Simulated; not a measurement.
**GdAg2 (MoSi2 type): a single-point run**

Wanted: a converged single-point run for GdAg2 (MoSi2 type), and a check of what comes out. The structure is shown as the input types it.

Program: an electronic-structure code. Level of theory: DFT PBE+U, scalar-relativistic, plane waves, PAW. These are calculated values, not measurements.

10 further runs of the same task are left out: 4 that didn't finish, 6 set aside as unsound or not needed.

## 1. The system as given

It takes space group I4/mmm (No. 139, tetragonal). Conventional cell: a = 3.747 Å, b = 3.747 Å, c = 9.334 Å, α = 90.00°, β = 90.00°, γ = 90.00°. Around Gd (site symmetry 4/mmm) lie 10 Ag at 3.06 to 3.10 Å. Ag (site symmetry 4mm) is surrounded by 5 Ag at 3.02 to 3.21 Å and 5 Gd at 3.06 to 3.10 Å.

Structure file:

```cif
data_structure
_symmetry_space_group_name_H-M 'I4/mmm'
_symmetry_Int_Tables_number 139
_cell_length_a 3.7466
_cell_length_b 3.7466
_cell_length_c 9.3340
_cell_angle_alpha 90.000
_cell_angle_beta 90.000
_cell_angle_gamma 90.000
_cell_volume 131.02
loop_
_atom_site_label
_atom_site_type_symbol
_atom_site_symmetry_multiplicity
_atom_site_Wyckoff_symbol
_atom_site_fract_x
_atom_site_fract_y
_atom_site_fract_z
_atom_site_occupancy
Gd1 Gd 2 a 0.00000 0.00000 0.00000 1
Ag1 Ag 4 e 0.00000 0.00000 0.32819 1
```

## 2. The run

File input.yaml:

```yaml
crystal:
  lattice:
    - [-1.873300595992, 1.873300595992, 4.667016055072]
    - [1.873300595992, -1.873300595992, 4.667016055072]
    - [1.873300595992, 1.873300595992, -4.667016055072]
  atoms:
    - { symbol: Gd, position: [8.462679177509e-19, 8.462679177509e-19, 3.273706211627e-35], spin: 7.0 }
    - { symbol: Ag, position: [0.3281895500777, 0.3281895500777, 3.476154112103e-36] }
    - { symbol: Ag, position: [0.6718104499223, 0.6718104499223, -1.832249149412e-35] }
basis:
  ecutwfc: 420
  ecutrho_ratio: 4
kpoints:
  mp_grid: { grid: [10, 10, 10] }
hamiltonian:
  xc: pbe
  hubbard: { sites: [{ species: Gd, l: f, u_eff: 6.0 }] }
scf:
  max_iter: 75
output:
  forces: true
  stress: true
magnetization:
  spin_polarized: true
```

Started as:

```console
$ dft run input.yaml --threads 4 --pin off --max-ram 6144MiB --backend cpu --events-out ev --progress --plain --runs-dir out
```

Standard output:

```text
Error: YAML parse error: `scf.occupations.method` is required: fixed only where the cell keeps a band gap throughout the run, explicit beside scf.occupations.values (under evaluate: without them), else a smearing such as fermi_dirac (scf.occupations.width is optional; its entry in the input reference gives the default)
```

Run time: 0.02 s. Hardware: 4 threads of Arm Neoverse V1, shared host; peak memory 0.023 GiB.

## 3. Diagnosis

Nothing was computed: the input was turned down at the start. It says: «`scf.occupations.method` is required: fixed only where the cell keeps a band gap throughout the run, explicit beside scf.occupations.values (under evaluate: without them) ...»

A block that this kind of run needs isn't there.

What to do: type what the message asks for.

## 4. Outcome

| quantity | value |
| --- | --- |
| ending | refused |
| cause | required setting missing |

Nothing from this run should be quoted.
